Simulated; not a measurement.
An ordered 6-atom cell of AlIn2Sb3 on the zincblende lattice (P3m1), relaxed with r2SCAN. Space group P3m1 (No. 156), trigonal; a = 4.545 Å, c = 11.131 Å in the conventional setting, 33.19 Å³ an atom. Al is surrounded by 4 Sb at 2.67–2.74 Å; In is surrounded by 4 Sb at 2.81–2.84 Å; In is surrounded by 4 Sb at 2.81–2.82 Å; Sb is surrounded by 3 Al at 2.74 Å and 1 In at 2.84 Å; Sb is surrounded by 4 In at 2.81–2.82 Å; Sb is surrounded by 1 Al at 2.67 Å and 3 In at 2.81 Å.

```cif
data_structure
_symmetry_space_group_name_H-M 'P3m1'
_symmetry_Int_Tables_number 156
_cell_length_a 4.5453
_cell_length_b 4.5453
_cell_length_c 11.1311
_cell_angle_alpha 90.000
_cell_angle_beta 90.000
_cell_angle_gamma 120.000
_cell_volume 199.16
loop_
_atom_site_label
_atom_site_type_symbol
_atom_site_symmetry_multiplicity
_atom_site_Wyckoff_symbol
_atom_site_fract_x
_atom_site_fract_y
_atom_site_fract_z
_atom_site_occupancy
Al1 Al 1 a 0.00000 0.00000 0.99942 1
In1 In 1 c 0.66667 0.33333 0.67232 1
In2 In 1 b 0.33333 0.66667 0.32892 1
Sb1 Sb 1 c 0.66667 0.33333 0.92759 1
Sb2 Sb 1 b 0.33333 0.66667 0.58264 1
Sb3 Sb 1 a 0.00000 0.00000 0.23911 1
```

3 runs of a plane-wave code on this cell differ in the functional (and in the settings that go with it). Levels are in eV from each run's valence top; v1 is the last filled band, c1 the first empty one.

Run A, mean stress +1.4 GPa (compression positive):
```
point     v4     v3     v2     v1    c1    c2
    Γ  -0.65  -0.16   0.00   0.00  0.10  0.69
    M  -2.20  -2.17  -1.46  -1.29  1.16  1.28
    K  -3.10  -1.74  -1.68  -1.56  1.63  1.67
    A  -0.44  -0.44  -0.21  -0.21  0.56  1.10
```

Run B, mean stress -0.2 GPa (compression positive):
```
point     v4     v3     v2     v1    c1    c2
    Γ  -0.70  -0.14   0.00   0.00  0.78  1.25
    M  -2.35  -2.33  -1.59  -1.40  1.67  1.79
    K  -3.38  -1.90  -1.82  -1.69  2.20  2.24
    A  -0.48  -0.48  -0.22  -0.22  1.13  1.72
```

Run C, mean stress 0.0 GPa (compression positive):
```
point     v4     v3     v2     v1    c1    c2
    Γ  -0.67  -0.15   0.00   0.00  0.55  1.00
    M  -2.26  -2.24  -1.52  -1.34  1.40  1.51
    K  -3.21  -1.81  -1.75  -1.62  1.89  1.92
    A  -0.46  -0.46  -0.21  -0.21  0.89  1.44
```

Problem. Match the runs to PBE, r2SCAN, HSE06.

Solution. A is PBE, B is HSE06, C is r2SCAN. In order of the gap: PBE 0.10, r2SCAN 0.55, HSE06 0.78 eV.

The cell comes from a prototype generator: it can be a known phase or a hypothetical one. Spin polarisation is off.

No spin-orbit coupling is included; it can move band edges with weight on the heavy atoms by tenths of an eV.

The program warns that its thresholds are loose for a hybrid's stress.

Gaps or overlaps of about a tenth of an eV are at the limit of these meshes: between the points read a gap can be smaller or closed.

The meshes of the hybrids are coarse, so their gaps aren't converged to the digits shown.

Wall times with 6 atoms in the input: r2SCAN single point, 5.9 s; PBE band structure, 7.2 s; PBE relaxation, 13 s; r2SCAN relaxation, 25 s; HSE06 single point, 2.5 min. They ran on 4 threads of Intel Xeon Platinum 8488C (Sapphire Rapids). Launch command: `dft run input.yaml --threads 4 --pin off --max-ram 6451MiB --backend cpu --events-out ev --progress --plain --runs-dir out`. This isn't a like-for-like benchmark. The hosts were shared, so the times are rough. The program was a development build.
